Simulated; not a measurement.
Structure relaxation of Li₂As

Theory: DFT PBE, scalar-relativistic, plane waves, PAW. Cutoff 420 eV, Γ-centred k mesh, Gaussian smearing, no spin polarisation in the final step.

Li₂As was placed on the cubic Laves (C15) structure type (Fd-3m, No. 227), with As in place of Mg, Li in place of Cu, at a guessed volume.

```xyz
6
Lattice="0.0000 3.5682 3.5682 3.5682 0.0000 3.5682 3.5682 3.5682 0.0000" Properties=species:S:1:pos:R:3 pbc="T T T"
Li    4.4602    4.4602    4.4602
Li    4.4602    2.6761    2.6761
Li    2.6761    2.6761    4.4602
Li    2.6761    4.4602    2.6761
As    0.0000    0.0000    0.0000
As    1.7841    1.7841    1.7841
```

Cell and atoms relax at zero pressure; the relaxation can't lower the symmetry of the start.

The zero of energy is the elements' standard structures at the same level; no fitted shifts are applied.

**Question.** Which crystal results?

**Answer.** It keeps Fd-3m (No. 227). The result has the cubic Laves (C15) structure. Conventional cell: a = 7.215 Å. Li is coordinated by 6 Li at 2.55 Å and 6 As at 2.99 Å; As is coordinated by 12 Li at 2.99 Å and 4 As at 3.12 Å.

```xyz
6
Lattice="0.0000 3.6073 3.6073 3.6073 0.0000 3.6073 3.6073 3.6073 0.0000" Properties=species:S:1:pos:R:3 pbc="T T T"
Li    0.9018    0.9018    0.9018
Li    0.9018    2.7054    2.7054
Li    2.7054    2.7054    0.9018
Li    2.7054    0.9018    2.7054
As    3.6073    3.6073    3.6073
As    5.4109    5.4109    5.4109
```

**Question.** What are its volume, energy, density and gap?

**Answer.** The volume per atom is 15.65 Å³. The density is 3.14 g/cm³. The energy over the elements is -0.12 eV/atom and the gap on the 10×10×10 mesh is 0 eV (a metal).

The final run used a 10×10×10 mesh on its 6-atom cell and 0.10 eV smearing. For metals, differences of a few meV/atom aren't resolved. A later test with randomly moved atoms lowered the energy by 512 meV/atom on a coarse mesh, so it isn't stable against such moves and is likely a saddle point held by symmetry.

Cost: 5 runs of about 9.8 core-minutes in all, on Intel Xeon 6975P-C (Granite Rapids) (shared hosts).